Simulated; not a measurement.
**Relaxing ZrAl₃**

All numbers below come from DFT PBE, scalar-relativistic, plane waves, PAW.

The start puts ZrAl₃ on the sites of a reported Cu3Pd cell (P4/mmm, No. 123), with Zr in place of Pd, Al in place of Cu, at a guessed volume.

The final relaxation ran on this input, with the default PAW datasets:

```yaml
crystal:
  lattice:
    - [4.0826208562, 0.0, 0.0]
    - [0.0, 4.0826208562, 0.0]
    - [0.0, 0.0, 4.040657212]
  atoms:
    - { symbol: Zr, position: [0.0, 0.0, 0.0] }
    - { symbol: Al, position: [0.0, 0.5, 0.5] }
    - { symbol: Al, position: [0.5, 0.0, 0.5] }
    - { symbol: Al, position: [0.5, 0.5, 0.0] }
basis:
  ecutwfc: 420
kpoints:
  mp_grid: { grid: [10, 10, 10] }
hamiltonian:
  xc: pbe
scf:
  occupations: { method: gaussian, width: 0.1 }
output:
  forces: true
  stress: true
  eigenvalues: true
relax:
  adjacent_minimum: "off"
  f_tol: 0.01
  max_steps: 80
  cell: { stress_tol: 0.05 }
```

It can be run as:

```bash
dft run input.yaml --threads 1 --pin off --backend cpu --events-out ev --progress --plain --runs-dir out  # memory cap (--max-ram) not shown
```

End of the output:

```
SCF converged after 5 iterations
Free energy (F): -5798.195056 eV
Harris-Foulkes:  -5798.195056 eV  (|F-HF|=3.64e-12)
Internal energy: -5798.187183 eV  (E = F + TS)
E sigma→0 (E₀):  -5798.191120 eV
Entropy (-TS):   -0.007874 eV (-1.968 meV/atom)
Fermi energy:    10.747829 eV
--- Per-component energies (eV) ---
  E_band       = -87.150324
  E_kinetic    = 404.427717
  E_local      = -864.739222  (includes V_loc(G=0)·N_el)
  E_nonlocal   = 111.489423
  E_hartree    = 316.696228
  E_xc         = -282.261359
  E_vxc        = -279.748875  (∫ρ·V_xc dr)
  E_paw        = -4356.710625  (= ΣΔE_a)
  E_vpaw       = -91.971799  (= ΣTr[D̂ρ^β])
  E_aug_tail   = 0.000018  (compensation charges beyond the density's cutoff)
  E_ewald      = -1127.089363
  E_smearing   = -0.007874  (= −TS)
  E_closure    = 0.000000  (closes the sum)
  Σ components = -5798.195056   (vs F -5798.195056, Δ=0.00e0)
--- Forces (eV/Å), atoms counted from 1 ---
  atom   1  Zr     0.00000000     0.00000000     0.00000000
  atom   2  Al     0.00000000     0.00000000     0.00000000
  atom   3  Al     0.00000000     0.00000000     0.00000000
  atom   4  Al     0.00000000     0.00000000     0.00000000
  max |Σ_I F_I| component: 3.06e-30 eV/Å
--- Stress (GPa, compression-positive) ---
        0.012598       0.000000       0.000000
        0.000000       0.012598       0.000000
        0.000000       0.000000       0.016098
  P = ⅓ Tr σ = 0.0138 GPa (0.138 kbar)
--- Relaxed structure (4 steps of the walk, 4 accepted, 1 SCFs on fresh bases) ---
  F+E_penalty+E_count = -5798.19505648 eV   max|allowed force component| = 3.205e-30 eV/Å   (the final SCF, on the basis selected at the relaxed cell)
  cell:  # Å, volume = 69.1235 Å³
    - [4.104051, 0.000000, 0.0]
    - [0.000000, 4.104051, 0.0]
    - [0.0, 0.0, 4.103936]
  atoms:
    - { symbol: Zr, position: [0.000000, 0.000000, 0.0] }
    - { symbol: Al, position: [0.000000, 0.500000, 0.5] }
    - { symbol: Al, position: [0.500000, 0.000000, 0.5] }
    - { symbol: Al, position: [0.500000, 0.500000, 0.0] }
```

Total energies depend on the potentials used, so only differences within one code and one set of settings carry meaning.

The result has space group Pm-3m (No. 221). Around Zr lie 12 Al at 2.90 Å; Al has 4 Zr at 2.90 Å and 8 Al at 2.90 Å.

Against the elements it lies at -0.46 eV/atom. The zero of energy is the elements' standard structures at the same level; no fitted shifts are applied.

The k mesh leaves about 4 meV/atom of noise in metals.

Symmetry constrained the relaxation, so the result can be a saddle point.

Timing: 4 timed runs behind this took 1.2 to 36 s of wall time each, on one thread (processor not recorded). Among them: PBE single point, 1.2 s; PBE cell relaxation, 36 s. The times give a sense of scale, and aren't a controlled comparison. The program was a development build.
